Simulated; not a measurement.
# AlCu2 (P1): convergence with n extra bands

Aim: find how far n extra bands must go before the results for AlCu2 settle, at PBEsol. This setting moves, with any that are tied to it; all else stays.

Everything below comes from runs of the program. Logs are shortened: lines on timing, memory, paths and dates and some standing lists are left out, and cuts for length are marked.

## (1) The cell of the first run

The typed cell holds 3 atoms: a = 2.787 Å, b = 2.787 Å, c = 6.117 Å, α = 90.00°, β = 90.00°, γ = 90.00°.

The cell was built by a generator and needn't be a form met in nature.

The cell isn't the ideal one: atoms moved at random, drawn with an rms of 0.05 Å.

## (2) With n extra bands 1

Contents of input.yaml:

```yaml
crystal:
  lattice:
    - [2.7869321, 0.0, 0.0]
    - [0.0, 2.7869321, 0.0]
    - [0.0, 0.0, 6.11675783]
  atoms:
    - { symbol: Al, position: [0.007615, -0.011138, 0.497178] }
    - { symbol: Cu, position: [0.00991, -0.000645, 0.809184] }
    - { symbol: Cu, position: [-0.006487, 0.010299, 0.194538] }
hamiltonian:
  xc: pbesol
  pseudopotentials: { kind: paw }
kpoints:
  mp_grid: { grid: [7, 7, 3] }
scf:
  occupations: { method: fermi_dirac, width: 0.1 }
  n_extra_bands: 1
output:
  forces: true
  stress: true
  eigenvalues: true
```

Potentials or basis: built-in PAW.

The run is started by

```bash
dft run input.yaml --threads 2 --pin off --max-ram 5632MiB --backend cpu --events-out ev --progress --plain --runs-dir out
```

The log of the run:

```text
Warning: RAYON_NUM_THREADS=2 ignored (pool sized by the plan → 2); use --threads N
scf.n_extra_bands = 1 over 21 filled bands (N_el = 41.0): the run solves 22 bands
Engine: dft, aarch64-unknown-linux-gnu
Pseudopotentials: kind: paw
Pseudopotential: Al, paw, valence charge 3, recommended cutoff 420 eV (normal), Al.paw
Pseudopotential: Cu, paw, valence charge 19, recommended cutoff 420 eV (normal), Cu.paw
Functional definition: PBEsol
  exchange = pbesol_x
  correlation = pbesol_c
Crystal: 3 atoms, lattice volume = 47.509 Å³
Basis set: ecut = 420 eV, 929 PW (Γ), exchange–correlation on 40×40×90 points (8 copies of the dense FFT grid, shifted against one another)
Bands: 22, of which v1, the nominal top of the filled ones, is band 21 counted from 1 (20 counted from 0)
Symmetry: 1 space group operations
Space group: P1 (ITA 1), of the structure as read, at distance tolerance 3.6e-5 Å
k-points: 74 of 147 (time reversal used)
Non-local potential: Al, projectors of the file, l = 0: 2, l = 1: 2, l = 2: 1
Non-local potential: Cu, projectors of the file, l = 0: 3, l = 1: 2, l = 2: 3, l = 3: 1
PAW form: soft (Blöchl's): semilocal exchange-correlation on the pseudo side does not see the compensation charge
PAW frozen core: Al, regenerated for the run's functional, and the local potential with it (the file was generated under x = pbe(κ = 0.804, μ = 0.2195149727645171), c = pbe(β = 0.06672455060314922))
PAW frozen core: Cu, regenerated for the run's functional, and the local potential with it (the file was generated under x = pbe(κ = 0.804, μ = 0.2195149727645171), c = pbe(β = 0.06672455060314922))
PAW one-centre angular grid: Al, 110 points (default); XC on 64 Gauss nodes
PAW one-centre angular grid: Cu, 590 points (default); XC on 64 Gauss nodes
Initial density: superposition of atomic densities (neutral atoms: chi_scale 0, normalization atom), corrected by the library's trained network
Initial wavefunctions: pseudopotential atomic-orbital guess
Functional: x = pbesol(κ = 0.804, μ = 0.12345679012345678), c = pbesol(β = 0.046)
SCF iter   1: F=—  HF=-13697.693423 eV  |F-HF|=—  |Δ(HF+E_count)|=         —  Δρ=6.55e-3  dr2=1.54e-2  ethr=1.77e-3  ⟨swp⟩=5.2  Hψ=6943  notcnv=0
preconditioner: auto → none  [insulator: Δε(μ)=0.335 eV  Ē_g=5.023 eV  σ=0.100 eV  W_gap=0.58  n_scr=16 (ndim 8)  ℏωp=26.9 eV  f_vac=0.000  D(μ)=0.88/eV (n_scr^D=2)  ε∞_Penn≈29.8]
SCF iter   2: F=—  HF=-13697.690605 eV  |F-HF|=—  |Δ(HF+E_count)|=   2.82e-3  Δρ=3.37e-3  dr2=3.85e-3  ethr=3.77e-5  ⟨swp⟩=2.0  Hψ=3197  notcnv=0
SCF iter   3: F=—  HF=-13697.689940 eV  |F-HF|=—  |Δ(HF+E_count)|=   6.65e-4  Δρ=7.13e-4  dr2=7.97e-5  ethr=9.39e-6  ⟨swp⟩=2.0  Hψ=2482  notcnv=0
SCF iter   4: F=—  HF=-13697.689959 eV  |F-HF|=—  |Δ(HF+E_count)|=   1.83e-5  Δρ=1.57e-4  dr2=1.22e-5  ethr=1.94e-7  ⟨swp⟩=2.0  Hψ=2942  notcnv=0
SCF iter   5: F=—  HF=-13697.690038 eV  |F-HF|=—  |Δ(HF+E_count)|=   7.88e-5  Δρ=4.41e-5  dr2=1.47e-6  ethr=2.97e-8  ⟨swp⟩=2.0  Hψ=2517  notcnv=0
SCF iter   6: F=-13697.690037 eV  HF=-13697.690037 eV  |F-HF|=4.99e-8  |Δ(HF+E_count)|=   2.60e-7  Δρ=1.07e-5  dr2=7.27e-8  ethr=2.44e-10  ⟨swp⟩=3.0  Hψ=7370  notcnv=0
SCF 1 converged in 6 iterations: F = -13697.690037 eV  dr2 = 7.27e-8
SCF converged after 6 iterations
Free energy (F): -13697.690037 eV
Harris-Foulkes:  -13697.690037 eV  (|F-HF|=4.99e-8)
Internal energy: -13697.660855 eV  (E = F + TS)
E sigma→0 (E₀):  -13697.675446 eV
Entropy (-TS):   -0.029183 eV (-9.728 meV/atom)
Fermi energy:    10.122370 eV
--- Per-component energies (eV) ---
  E_band       = -963.462298
  E_kinetic    = 627.345226
  E_local      = -10926.025145  (includes V_loc(G=0)·N_el)
  E_nonlocal   = 806.559805
  E_hartree    = 4853.504249
  E_xc         = -215.994828
  E_vxc        = -257.762025  (∫ρ·V_xc dr)
  E_paw        = -3717.602504  (= ΣΔE_a)
  E_vpaw       = -920.604930  (= ΣTr[D̂ρ^β])
  E_aug_tail   = 0.000539  (compensation charges beyond the density's cutoff)
  E_ewald      = -5125.879741
  E_core_change = 0.431543  (= ΣΔE_core)
  E_smearing   = -0.029183  (= −TS)
  E_closure    = 0.000000  (closes the sum)
  Σ components = -13697.690037   (vs F -13697.690037, Δ=0.00e0)
--- Forces (eV/Å), atoms counted from 1 ---
  atom   1  Al     0.16277555    -0.39439704     1.55081887
  atom   2  Cu     0.06425585     0.08354837     5.33842220
  atom   3  Cu    -0.22703237     0.31085407    -6.88907974
  max |Σ_I F_I| component: 1.61e-4 eV/Å
--- Stress (GPa, compression-positive) ---
      -11.384242      -0.041870       1.088059
       -0.041870     -11.370410      -0.902405
        1.088054      -0.902402      85.126538
  P = ⅓ Tr σ = 20.7906 GPa (207.906 kbar)
--- Band table (eV; the first three rows and the last of 74) ---
  k-point 0: bands = ["-102.5831", "-102.4521", "-60.5205", "-60.3337", "-59.9222", "-59.9219", "-59.8072", "-59.8071", "0.7569", "5.2345", "5.5211", "6.1222", "6.4681", "6.4848", "6.7386", "6.7454", "6.7509", "7.2818", "7.2837", "7.7898", "7.9189", "17.3794"]
  k-point 1: bands = ["-102.5831", "-102.4522", "-60.5187", "-60.3355", "-59.9222", "-59.9220", "-59.8072", "-59.8071", "1.0193", "3.6294", "5.6944", "6.1652", "6.5049", "6.7229", "6.7552", "6.7578", "7.2629", "7.2653", "7.7908", "7.9178", "8.7175", "13.5002"]
  k-point 2: bands = ["-102.5829", "-102.4519", "-60.5202", "-60.3334", "-59.9258", "-59.9217", "-59.8108", "-59.8069", "1.1185", "5.5557", "5.6708", "5.9576", "6.4973", "6.5722", "6.7611", "6.8227", "7.0950", "7.2912", "7.3131", "7.7160", "7.8515", "14.9536"]
  k-point 73: bands = ["-102.5817", "-102.4508", "-60.5169", "-60.3338", "-59.9400", "-59.9244", "-59.8251", "-59.8094", "4.1325", "5.3617", "5.8253", "6.1776", "6.5740", "6.6385", "6.8079", "7.1218", "7.3183", "7.4124", "8.0379", "8.6936", "9.5566", "11.4954"]
```

Wall time 4.8 s (2 threads of Arm Neoverse V2, shared host); peak memory 0.36 GiB.

Results:

* Free energy: -13697.6900 eV
* Pressure: 20.8 GPa
* Largest force: 6.900 eV/Å
* Band gap on the k mesh: none (metal or under the smearing width)

## (3) With n extra bands 2

Changes to input.yaml since step 2:

```diff
@@ -16,3 +16,3 @@
   occupations: { method: fermi_dirac, width: 0.1 }
-  n_extra_bands: 1
+  n_extra_bands: 2
 output:
```

Potentials or basis: built-in PAW.

The run is started by

```bash
dft run input.yaml --threads 2 --pin off --max-ram 5632MiB --backend cpu --events-out ev --progress --plain --runs-dir out
```

Run time: 4 s. Hardware: 2 threads of Arm Neoverse V2, shared host; peak memory 0.36 GiB.

Results:

```
Free energy            : -13697.6900 eV
Pressure               : 20.8 GPa
Largest force          : 6.900 eV/Å
Band gap on the k mesh : none (metal or under the smearing width)
```

## (4) With n extra bands 4

Changes to input.yaml since step 3:

```diff
@@ -16,3 +16,3 @@
   occupations: { method: fermi_dirac, width: 0.1 }
-  n_extra_bands: 2
+  n_extra_bands: 4
 output:
```

The run is started by

```bash
dft run input.yaml --threads 2 --pin off --max-ram 5632MiB --backend cpu --events-out ev --progress --plain --runs-dir out
```

Run time: 4.2 s. Hardware: 2 threads of Arm Neoverse V2, shared host; peak memory 0.37 GiB.

What came out:

* Free energy: -13697.6900 eV
* Pressure: 20.8 GPa
* Largest force: 6.900 eV/Å
* Band gap on the k mesh: none (metal or under the smearing width)

## (5) With n extra bands 8

Changes to input.yaml since step 4:

```diff
@@ -16,3 +16,3 @@
   occupations: { method: fermi_dirac, width: 0.1 }
-  n_extra_bands: 4
+  n_extra_bands: 8
 output:
```

The run is started by

```bash
dft run input.yaml --threads 2 --pin off --max-ram 5632MiB --backend cpu --events-out ev --progress --plain --runs-dir out
```

Run time: 5.3 s. Hardware: 2 threads of Arm Neoverse V2, shared host; peak memory 0.38 GiB.

The run converged. Its results:

```yaml
Free_energy: -13697.6900 eV
Pressure: 20.8 GPa
Largest_force: 6.900 eV/Å
Band_gap_on_the_k_mesh: none (metal or under the smearing width)
```

## (6) With n extra bands 16

Changes to input.yaml since step 5:

```diff
@@ -16,3 +16,3 @@
   occupations: { method: fermi_dirac, width: 0.1 }
-  n_extra_bands: 8
+  n_extra_bands: 16
 output:
```

Potentials or basis: built-in PAW.

The run is started by

```bash
dft run input.yaml --threads 2 --pin off --max-ram 5632MiB --backend cpu --events-out ev --progress --plain --runs-dir out
```

Run time: 6.8 s. Hardware: 2 threads of Arm Neoverse V2, shared host; peak memory 0.4 GiB.

The run converged. Its results:

| Quantity | Value |
| --- | --- |
| Free energy | -13697.6900 eV |
| Pressure | 20.8 GPa |
| Largest force | 6.900 eV/Å |
| Band gap on the k mesh | none (metal or under the smearing width) |

## (7) With n extra bands 32

Changes to input.yaml since step 6:

```diff
@@ -16,3 +16,3 @@
   occupations: { method: fermi_dirac, width: 0.1 }
-  n_extra_bands: 16
+  n_extra_bands: 32
 output:
```

The run is started by

```bash
dft run input.yaml --threads 2 --pin off --max-ram 5632MiB --backend cpu --events-out ev --progress --plain --runs-dir out
```

Wall time 9.3 s (2 threads of Arm Neoverse V2, shared host); peak memory 0.45 GiB.

The run converged. Its results:

| Quantity | Value |
| --- | --- |
| Free energy | -13697.6900 eV |
| Pressure | 20.8 GPa |
| Largest force | 6.900 eV/Å |
| Band gap on the k mesh | none (metal or under the smearing width) |

## (8) The series at a glance

| n extra bands | energy less the tightest run, at zero smearing (meV/atom) | SCF cycles | CPU time (s) | peak memory (GiB) |
| --- | --- | --- | --- | --- |
| 1 | 0.00 | 6 | 9.4 | 0.36 |
| 2 | 0.00 | 6 | 7.7 | 0.36 |
| 4 | 0.00 | 6 | 8.3 | 0.37 |
| 8 | 0.00 | 7 | 10 | 0.38 |
| 16 | 0.00 | 7 | 13 | 0.4 |
| 32 | 0.00 | 7 | 18 | 0.45 |

Against the tightest run, the energy stays within 1 meV/atom from 1 on. The tightest run that finished is the yardstick and may itself not be fully converged.

Caveats: the PAW data sets come from PBE, with cores solved anew for the run's functional, which leaves a small shift of forces and pressure.
